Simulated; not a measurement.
The calculation used an electronic-structure code, DFT PBE, scalar-relativistic, plane waves, PAW. All cells share a 420 eV cutoff and Γ-centred k meshes spaced at most about 0.3 Å⁻¹ (about 0.25 or finer for metals, 2π included). No spin polarisation.

These are static total energies at zero pressure.

Two forms of Be3AgS4 were relaxed alike.

A. Space group I-43m (No. 217), cubic, a = 6.179 Å. Be is surrounded by 4 S at 2.59 Å, 4 S at 2.79 Å, 2 Ag at 3.09 Å and 4 Be at 3.09 Å; Ag has 4 S at 2.38 Å, 4 S at 2.97 Å and 6 Be at 3.09 Å; S is surrounded by 1 Ag at 2.38 Å, 3 Be at 2.59 Å, 3 Be at 2.79 Å, 1 Ag at 2.97 Å and 6 S at 3.13 Å.

B. Space group Im-3m (No. 229), cubic, a = 6.126 Å. Around Be lie 8 S at 2.65 Å, 2 Ag at 3.06 Å and 4 Be at 3.06 Å; Ag is surrounded by 8 S at 2.65 Å and 6 Be at 3.06 Å; S has 2 Ag at 2.65 Å, 6 Be at 2.65 Å and 6 S at 3.06 Å.

Problem. Which is lower in energy, and by how much?

Solution. A is lower, by 69 meV/atom. The two are nearly one structure: a small distortion parts them. A has Be and Ag ordered on caesium chloride sites, space group I-43m (No. 217), 14.7 Å³/atom and no gap on its mesh; B has Be and Ag ordered on caesium chloride sites, space group Im-3m (No. 229), 14.4 Å³/atom and no gap. Counting S atoms around Ag and Be (those within 1.25 times the shortest such distance or 1.15 times the sum of covalent radii, 1.27 where that leaves under three; a plus sign parts nearer from farther groups; the shortest distance is added where it exceeds 1.18 times the sum of covalent radii), A has Be 8 from 2.6 Å, Ag 4+4 and B has Be 8 from 2.7 Å, Ag 8. Even the lower one lies +0.46 eV/atom against the reference forms of the elements (uncorrected), so neither is stable at this level. Both come from invented guesses. The lowest form computed isn't among them: it has space group Pm-3m (No. 221), 14.3 Å³/atom and lies 193 meV/atom below the best shown.

In I-43m, Im-3m an odd number of electrons in the primitive cell allows no gap without spin; a larger cell or a magnetic state could open one. A magnetic state wasn't ruled out in cells without spin, among them I-43m, Im-3m. Cells relaxed within their symmetry can be saddle points. Some structure types and database cells were kept out of the candidates from the start, so a known form may be missing.
